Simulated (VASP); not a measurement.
Runs of VASP 6.6.1 on NiS2. Symmetry: Fm-3m, No. 225, cubic system. Conventional cell: a = 5.679 Å, b = 5.679 Å, c = 5.679 Å, α = 90.00°, β = 90.00°, γ = 90.00°. Ni (site symmetry m-3m) has 8 S at 2.46 Å as nearest neighbours. Around S (site symmetry -43m) lie 4 Ni at 2.46 Å. The cell was built by a generator and needn't be a form met in nature.

```tsv
level	potentials or basis	k mesh	gap on the mesh (eV)	pressure (GPa)
PBE	VASP PAW PBE potentials, release 64 (Ni, S)	8 × 8 × 8	none	1.0
LDA	VASP PAW LDA potentials, release 64 (Ni, S)	8 × 8 × 8	none	-7.4
PBE	VASP PAW PBE potentials, release 64 (Ni, S)	6 × 6 × 6	none	(a)
r2SCAN	VASP PAW PBE potentials, release 64 (Ni, S)	8 × 8 × 8	none	-0.1
```

Alike in all rows: task single point; no spin polarisation; cell as given; cutoff (eV) 520; smearing fermi-dirac 0.02 eV.

Estimate the missing entries.

(a) 1.1.

Caveats: the run has no spin polarisation; the PAW data sets were made with another functional, which shifts forces and pressure a little (some runs).

A k mesh can miss the band edges.

A gap of «none» marks a metal or a gap under the smearing width.

Not every run made on this cell is shown here.

Wall-clock times with 3 atoms in the input: PBE single point (2 runs), 19 to 29 s each; LDA single point, 43 s; r2SCAN single point, 92 s. They ran on one MPI rank of Intel Xeon Platinum 8259CL (Skylake/Cascade Lake). Launch command: `mpirun -np 1 vasp_std > vasp.out`. The times give a sense of scale, and aren't a controlled comparison. The hosts were shared, so the times are rough.
